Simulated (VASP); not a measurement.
# Si: terms of the propagated Hamiltonian

Si, Fd-3m (no. 227), 2 atoms in the cell. PBE, TDDFT by time evolution; PAW potentials Si_GW (PBE set).

## Input

INCAR.step1:
```
SYSTEM = Si
  EDIFF = 1E-8
  ENCUT = 250
  ISMEAR = 0
  KPAR = 4
  LASPH = .TRUE.
  LCHARG = .FALSE.
  LEPSILON = .TRUE.
  LRPA = .TRUE.
  LWAVE = .FALSE.
  PREC = Accurate
  SIGMA = 0.02
```

INCAR.step2:
```
SYSTEM = Si
  ALGO = Normal
  CSHIFT = 0.1
  EDIFF = 1E-7
  ENCUT = 250
  GGA = PE
  ISMEAR = 0
  KPAR = 4
  LASPH = .TRUE.
  LCHARG = .FALSE.
  LOPTICS = .TRUE.
  LWAVE = .TRUE.
  NBANDS = 16
  NEDOS = 2000
  PREC = Accurate
  SIGMA = 0.02
```

INCAR.step3:
```
SYSTEM = Si
  ALGO = TIMEEV
  CSHIFT = 0.2
  ENCUT = 250
  GGA = PE
  IEPSILON = 1
  ISMEAR = 0
  ISTART = 1
  KPAR = 4
  LADDER = .FALSE.
  LASPH = .TRUE.
  LCHARG = .FALSE.
  LFXC = .TRUE.
  LHARTREE = .TRUE.
  LWAVE = .FALSE.
  NBANDS = 16
  NBANDSO = 4
  NBANDSV = 8
  NELM = 1000
  OMEGAMAX = 20
  PREC = Accurate
  SIGMA = 0.02
```

INCAR.step4, as INCAR.step3 but for:
```
- LFXC = .TRUE.
- LHARTREE = .TRUE.
+ LFXC = .FALSE.
+ LHARTREE = .FALSE.
```

INCAR.step5, as INCAR.step4 but for:
```
- LHARTREE = .FALSE.
+ LHARTREE = .TRUE.
```

INCAR.step6, as INCAR.step5 but for:
```
- CSHIFT = 0.2
- LFXC = .FALSE.
- NELM = 1000
+ CSHIFT = 0.1
+ LFXC = .TRUE.
+ NELM = 2000
```

INCAR.step7, as INCAR.step6 but for:
```
- CSHIFT = 0.1
- LADDER = .FALSE.
- LFXC = .TRUE.
- NELM = 2000
+ AEXX = 0.0757
+ CSHIFT = 0.2
+ HFSCREEN = 1.26
+ LADDER = .TRUE.
+ LFXC = .FALSE.
+ LHFCALC = .TRUE.
+ LMODELHF = .TRUE.
+ NELM = 1000
```

KPOINTS.step1:
```
k-points
0
Gamma
  8 8 8
```

KPOINTS.step2:
```
k-points
0
Gamma
  3 3 3
```

POSCAR:
```
Si
1.0
    0.0000000000      2.7218511865      2.7218511865
    2.7218511865      0.0000000000      2.7218511865
    2.7218511865      2.7218511865      0.0000000000
Si
2
Direct
    0.5000000000      0.5000000000      0.5000000000
    0.7500000000      0.7500000000      0.7500000000
```

Commands (each step's output is kept before the next begins):
```
cat potpaw_PBE.64/Si_GW/POTCAR > POTCAR
cp INCAR.step1 INCAR
cp KPOINTS.step1 KPOINTS
mpirun -np 4 vasp_std > vasp.out
rm WAVECAR CHG
cp INCAR.step2 INCAR
cp KPOINTS.step2 KPOINTS
mpirun -np 4 vasp_std > vasp.out
cp INCAR.step3 INCAR
mpirun -np 4 vasp_std > vasp.out
cp INCAR.step4 INCAR
mpirun -np 4 vasp_std > vasp.out
cp INCAR.step5 INCAR
mpirun -np 4 vasp_std > vasp.out
cp INCAR.step6 INCAR
mpirun -np 4 vasp_std > vasp.out
cp INCAR.step7 INCAR
mpirun -np 4 vasp_std > vasp.out
```

## Result

- Direct gap on the mesh (eV): 2.52
- Gap on the mesh (eV): 0.70
- Bands: 16

One ground state, settings moved in the last step alone:

| Settings | ε at zero frequency | Time (s) |
|---|---|---|
| LOPTICS | 34.18 | 3 |
| LHARTREE and LFXC on | 33.03 | 114 |
| LHARTREE and LFXC off (independent particles) | 33.98 | 4 |
| LHARTREE on alone, with the same result (the density and its full potential are propagated either way) | 33.03 | 109 |
| LHARTREE and LFXC on, CSHIFT 0.1 and more steps | 33.08 | 242 |
| model screening (ladder) | 34.06 | 707 |

AEXX = 0.0757 is one over the ε of the first step (13.2).

Limits: The 3×3×3 mesh is coarse for a spectrum: peaks stand apart that a denser mesh merges, and ε at zero frequency comes out too high; the pairs hold 4 valence and 8 conduction bands, and what lies beyond is missing from ε.

VASP 6.6.1 took 1195 s on 4 cores (AMD EPYC 7R43 (Zen 3)), a shared host.
